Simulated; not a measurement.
Ca3SbN: relaxed-ion elastic tensor

Method: DFT PBE, scalar-relativistic, plane waves, PAW. Cutoff 420 eV, 8×8×8 k-points (Γ-centred), fixed occupations. No spin polarisation.

Equilibrium structure at this level:
```xyz
5
Lattice="4.8666 0.0000 0.0000 0.0000 4.8666 0.0000 0.0000 0.0000 4.8666" Properties=species:S:1:pos:R:3 pbc="T T T"
Ca    0.0000    0.0000    2.4333
Ca    2.4333    0.0000    0.0000
Ca    0.0000    2.4333    0.0000
Sb    2.4333    2.4333    2.4333
N     0.0000    0.0000    0.0000
```

The cell has the antiperovskite type, in a space group that the part of the Crystallography Open Database at hand lists for this formula; it was reached from a generator's guess. Spin–orbit coupling is left out, which matters for heavy elements.

(1) Give the relaxed-ion elastic constants (GPa, Voigt order xx yy zz yz xz xy, on the Cartesian axes of the cell above).

(2) Is the crystal stable against homogeneous strain?

(3) And the moduli of a polycrystal (Hill averages)?

## Answers

(1)
```
122.2  25.3  25.3   0.0   0.0   0.0
 25.3 122.2  25.3   0.0   0.0   0.0
 25.3  25.3 122.2   0.0   0.0   0.0
  0.0   0.0   0.0  50.0   0.0   0.0
  0.0   0.0   0.0   0.0  50.0   0.0
  0.0   0.0   0.0   0.0   0.0  50.0
```

(2) Yes: the least eigenvalue of the tensor is 50.0 GPa.

(3) B = 58 GPa, G = 49 GPa, E = 115 GPa, ν = 0.17.

Time and hardware: the PBE elastic-constant run behind this (5 atoms in its input) took 23 s of wall time on one thread of AMD EPYC 9R45 (Zen 5), with a peak memory of 0.65 GiB. Launch command: `dft run input.yaml --threads 1 --pin off --max-ram 2560MiB --backend cpu --events-out ev --progress --plain --runs-dir out`. The host was shared, and the program was a development build.
